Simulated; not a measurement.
# LaSb2Au: Au interstitial

All numbers are calculated (PBE, no spin polarisation, no spin-orbit coupling; PAW set soft_2, 420 eV, k-mesh 3×3×2 shifted by half a step), not measured.

The relaxed host crystal (no gap at this level of theory):

```yaml
crystal:
  lattice:
    - [4.48195, 0.00000, 0.00000]
    - [0.00000, 4.48195, 0.00000]
    - [0.00000, 0.00000, 10.59415]
  atoms:
    - { symbol: La, position: [0.50000, 0.00000, 0.24758] }
    - { symbol: La, position: [0.00000, 0.50000, 0.75242] }
    - { symbol: Au, position: [0.00000, 0.00000, 0.50000] }
    - { symbol: Au, position: [0.50000, 0.50000, 0.50000] }
    - { symbol: Sb, position: [0.00000, 0.00000, 0.00000] }
    - { symbol: Sb, position: [0.50000, 0.50000, 0.00000] }
    - { symbol: Sb, position: [0.50000, 0.00000, 0.67164] }
    - { symbol: Sb, position: [0.00000, 0.50000, 0.32836] }
```

Supercell of 32 atoms, rows of the matrix [[0,-2,0],[-2,0,0],[0,0,-1]] times the cell vectors; Au interstitial at (0.000, 0.050, 0.227) in fractions of the cell above. Atoms are relaxed at the host's cell, from a start shaken by 0.05 Å near the defect.

Nearest atoms to the added Au: relaxed Sb 2.64 Å, Sb 2.84 Å, Sb 2.85 Å, Sb 2.85 Å, Sb 2.85 Å.

The largest move of an atom from its ideal place is 2.2 Å, so the cell rearranged and didn't merely relax.

```
charge  gap of the cell on the mesh (eV)
     0                              0.00
```

Formation energy of the neutral defect: 0.50 eV, taking atoms from and to the elements' standard states (no corrections for gases), so it belongs to those chemical potentials alone.

Relaxed cell at charge 0:

```
LaSb2Au Au_i charge 0
1.0
     0.0000   -8.9639    0.0000
    -8.9639    0.0000    0.0000
     0.0000    0.0000  -10.5942
La Au Sb
8 9 16
Direct
  0.0074 0.2503 0.7483
  0.5072 0.2500 0.7484
  0.0075 0.7496 0.7482
  0.5071 0.7499 0.7484
  0.2573 0.0000 0.2500
  0.7571 0.0000 0.2446
  0.2572 0.5000 0.2430
  0.7573 0.5000 0.2501
  0.0120 0.5000 0.4991
  0.5027 0.5000 0.4992
  0.0358 0.0000 0.4942
  0.4784 0.9999 0.4942
  0.2572 0.2546 0.4991
  0.7574 0.2787 0.4942
  0.2573 0.7453 0.4991
  0.7573 0.7213 0.4942
  0.7586 0.9999 0.8605
  0.4897 0.0001 0.0048
  0.0251 0.9999 0.0054
  0.5057 0.4999 0.9957
  0.0085 0.5000 0.9957
  0.2571 0.2514 0.9957
  0.7567 0.2675 0.0051
  0.2570 0.7485 0.9957
  0.7569 0.7324 0.0051
  0.0082 0.2508 0.3247
  0.5063 0.2509 0.3247
  0.0082 0.7491 0.3247
  0.5063 0.7491 0.3247
  0.2574 0.5000 0.6752
  0.7572 0.5000 0.6842
  0.2572 0.0000 0.6842
  0.7571 0.0000 0.6113
```

Caveats: small supercell, so energies and levels can be off by tenths of an eV; one random start near the defect, so other minima are possible.

Wall-clock times, where recorded: PBE single point (32 atoms), 15 s; PBE cell relaxation (2 runs, 8 atoms), 15 to 27 s each; PBE relaxation (33 atoms), 29 min. They ran on 8 threads of Arm Neoverse V1. Launch command: `dft run input.yaml --threads 8 --pin off --max-ram 14336MiB --backend cpu --events-out ev --progress --plain --runs-dir out`. Each time covers all that its run computed. The machines were shared with other jobs. The program was a development build.
